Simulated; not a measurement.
The calculation used an electronic-structure code, DFT PBE, scalar-relativistic, plane waves, PAW. Several structures of Bi2P were relaxed, and the powder pattern of one of them was computed from 10° to 70° in 2θ (λ = 1.5406 Å; lines under 1 % are left out).

Cu Kα1 powder pattern (kinematic, no thermal factors).
2θ (°) (relative intensity): 19.66 (100), 21.37 (3), 26.83 (66), 27.02 (48), 33.49 (56), 33.64 (74), 38.45 (39), 39.94 (23), 43.54 (74), 48.77 (27), 48.88 (20), 55.29 (9), 55.70 (9), 56.64 (26), 59.27 (11), 59.66 (11), 61.63 (5), 62.60 (10), 62.88 (13), 66.30 (22), 66.58 (16), 68.44 (8), 68.53 (10)

Question: Which structure gives it?
A.

Space group Fmmm (No. 69). a = 6.595 Å, b = 6.640 Å, c = 9.022 Å, α = 90.00°, β = 90.00°, γ = 90.00°
```tsv
atom	site	symmetry	x	y	z
Bi	8d	.2/m.	0.2500	0.0000	0.2500
P	4b	mmm	0.5000	0.0000	0.0000
```

B.

Space group Pnnm (No. 58). a = 5.854 Å, b = 7.801 Å, c = 3.786 Å, α = 90.00°, β = 90.00°, γ = 90.00°
```json
{"atom": "Bi", "site": "4g", "symmetry": "..m", "x": "0.1897", "y": "0.3527", "z": "0.0000"}
{"atom": "P", "site": "2a", "symmetry": "..2/m", "x": "0.0000", "y": "0.0000", "z": "0.0000"}
```

C.

Space group C2/m (No. 12). a = 6.653 Å, b = 3.826 Å, c = 6.904 Å, α = 90.00°, β = 109.45°, γ = 90.00°
```csv
atom,site,symmetry,x,y,z
Bi,4i,m,0.7639,0.0000,0.2808
P,2a,2/m,0.0000,0.0000,0.0000
```

Answer: A. Its strongest line, at 2θ = 19.66°, has d = λ/(2 sin θ) = 4.511 Å and is the (0 0 2) reflection of the conventional Fmmm cell with a = 6.595 Å, b = 6.640 Å, c = 9.022 Å. The others have their strongest lines at 30.3° (B); 28.3° (C).

The cells needn't be stable.
